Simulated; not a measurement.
# A trial form of SiGe

All numbers below come from DFT PBE, scalar-relativistic, plane waves, PAW. Cutoff 420 eV, Gaussian smearing, Γ-centred meshes. Cell and atoms relax first on a coarse mesh and then on a finer one. In between, the cell is made exact in the group found at 0.06 Å. In metals the finer mesh still leaves noise of several meV/atom or more. The steps can't lower the symmetry of their start. No spin polarisation.

The guess for SiGe was made by a generator: 4-connected net, two elements alternating (P4_2/mnm, No. 136). Lengths were set from tabulated atomic sizes, so they are only a guess.

```yaml
crystal:
  lattice:
    - [6.39758, 0.00000, 0.00000]
    - [0.00000, 6.39758, 0.00000]
    - [0.00000, 0.00000, 3.83968]
  atoms:
    - { symbol: Si, position: [0.68050, 0.68050, 0.00000] }
    - { symbol: Si, position: [0.18050, 0.81950, 0.50000] }
    - { symbol: Si, position: [0.81950, 0.18050, 0.50000] }
    - { symbol: Si, position: [0.31950, 0.31950, 0.00000] }
    - { symbol: Ge, position: [0.81950, 0.81950, 0.50000] }
    - { symbol: Ge, position: [0.18050, 0.18050, 0.50000] }
    - { symbol: Ge, position: [0.68050, 0.31950, 0.00000] }
    - { symbol: Ge, position: [0.31950, 0.68050, 0.00000] }
```

Energies over the elements count from the elements' standard structures at the same level, with no fitted energy shifts.

Question: What does it relax into?

Answer: The symmetry stays P4_2/mnm (No. 136). The volume per atom grows by 18.2 %, from 19.6 to 23.2 Å³. The shortest distance goes from 2.30 Å (Si–Ge) to 2.41 Å (Si–Ge). The energy falls by about 0.18 eV/atom (the start's value is from the coarse mesh). Conventional cell: a = 6.854 Å, c = 3.954 Å. Si has 4 Ge at 2.41–2.45 Å; around Ge lie 4 Si at 2.41–2.45 Å.

```
CELL_PARAMETERS angstrom
6.85362 0.00000 0.00000
0.00000 6.85362 0.00000
0.00000 0.00000 3.95406
ATOMIC_POSITIONS crystal
Si 0.67740 0.67740 0.00000
Si 0.17740 0.82260 0.50000
Si 0.82260 0.17740 0.50000
Si 0.32260 0.32260 0.00000
Ge 0.82027 0.82027 0.50000
Ge 0.17973 0.17973 0.50000
Ge 0.67973 0.32027 0.00000
Ge 0.32027 0.67973 0.00000
```

Question: Give its energy and gap.

Answer: The energy over the elements is +0.12 eV/atom. The gap on the 6×6×10 mesh of the 8-atom cell is 0.02 eV.

It can't be a ground state, since the elements alone are lower.

The last run used Gaussian smearing of 0.10 eV. A gap this small is below the smearing, so the run can't tell it from none. Symmetry constrained the relaxation, so the result can be a saddle point. In all, the 3 runs took 4.2 min on 1 thread of Arm Neoverse V1, with other jobs on the host.
